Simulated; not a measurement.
A crystal relaxed with r2SCAN in a plane-wave code has space group Pm (No. 6) and a = 5.639 Å, b = 3.543 Å, c = 6.119 Å, β = 90.0°.

```tsv
atom	site	x	y	z
In	1a	0.0029	0.0000	0.6657
In	1b	0.0018	0.5000	0.1688
In	1b	0.5050	0.5000	0.8343
Sc	1a	0.5050	0.0000	0.3313
Xx	1a	0.6176	0.0000	0.6590
Xx	1b	0.6154	0.5000	0.1739
Xx	1b	0.1200	0.5000	0.8342
Xx	1a	0.1323	0.0000	0.3329
```

The r2SCAN gap is direct at Γ: 1.04 eV. With PBE the gap is 0.75 eV and direct, at Γ. Meshes: r2SCAN 4×8×4, PBE 4×8×4.

Problem. Which element is Xx?
A. Bi
B. P
C. N
D. Sb

Solution. C. Xx is N: ScIn3N4, ordered on the wurtzite lattice (Pm) with 8 atoms a cell. Around In lie 4 N at 2.15–2.17 Å; around In lie 4 N at 2.15–2.18 Å; around In lie 4 N at 2.17 Å; around Sc lie 4 N at 2.10–2.11 Å; around N lie 1 Sc at 2.10 Å and 3 In at 2.17 Å; around N lie 2 Sc at 2.11 Å and 2 In at 2.17–2.18 Å; around N lie 4 In at 2.15–2.17 Å; around N lie 1 Sc at 2.10 Å and 3 In at 2.16 Å.

These are computed values for a spin-unpolarised cell that may be hypothetical; none is a measurement.

Spin-orbit coupling is left out, which matters wherever the heavy atoms make up the band edges.

Wall time of the runs with 8 atoms in the input: PBE band structure, 13 s; r2SCAN single point, 18 s; PBE relaxation, 45 s; r2SCAN relaxation, 66 s. They ran on 4 threads of Arm Neoverse V2. The times give a sense of scale, and aren't a controlled comparison. The hosts were shared with other jobs. The program was a development build.
